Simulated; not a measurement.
Relaxing Ta₃Sb

Level of theory: DFT PBE, scalar-relativistic, plane waves, PAW. Cutoff 420 eV, Γ-centred k mesh, Gaussian smearing, no spin polarisation in the final step.

The start puts Ta₃Sb on the TiAl3 (D0_22) structure type (I4/mmm, No. 139), with Sb in place of Ti, Ta in place of Al, at a guessed volume.

```yaml
crystal:
  lattice:
    - [-2.01593, 2.01593, 4.50311]
    - [2.01593, -2.01593, 4.50311]
    - [2.01593, 2.01593, -4.50311]
  atoms:
    - { symbol: Ta, position: [0.50000, 0.50000, 0.00000] }
    - { symbol: Ta, position: [0.25000, 0.75000, 0.50000] }
    - { symbol: Ta, position: [0.75000, 0.25000, 0.50000] }
    - { symbol: Sb, position: [0.00000, 0.00000, 0.00000] }
```

Cell and atoms relax at zero pressure; the relaxation can't lower the symmetry of the start. After a coarse first stage the cell is made exact in the group found at 0.06 Å.

Energies over the elements count from the elements' standard structures at the same level, with no empirical corrections.

(1) What does it relax into?

(2) What are its volume, energy, density and gap?

Answers

(1) It keeps I4/mmm (No. 139). The result has the TiAl3 (D0_22) structure. Conventional cell: a = 4.111 Å, c = 8.940 Å. Ta on Wyckoff site b (1 atom of the primitive cell) is coordinated by 4 Sb at 2.91 Å and 8 Ta at 3.04 Å; Ta on Wyckoff site d (2 atoms of the primitive cell) has 8 Ta at 2.91–3.04 Å and 4 Sb at 3.04 Å; around Sb lie 12 Ta at 2.91–3.04 Å.

```xyz
4
Lattice="-2.0554 2.0554 4.4702 2.0554 -2.0554 4.4702 2.0554 2.0554 -4.4702" Properties=species:S:1:pos:R:3 pbc="T T T"
Ta    0.0000    0.0000    4.4702
Ta    2.0554    0.0000    2.2351
Ta    0.0000    2.0554    2.2351
Sb    0.0000    0.0000    0.0000
```

(2) The volume per atom is 18.89 Å³. The density is 14.61 g/cm³ and the energy over the elements is 0.10 eV/atom. The gap on the 16×16×16 mesh is 0 eV (a metal).

The final run used a 16×16×16 mesh on its 4-atom cell and 0.10 eV smearing. For metals, differences of a few meV/atom aren't resolved. Spin–orbit coupling is left out. Symmetry constrained the relaxation, so the result can be a saddle point.

Cost: 3 runs of about 1.9 core-minutes in all, on Intel Xeon Platinum 8581C (Emerald Rapids) (shared hosts).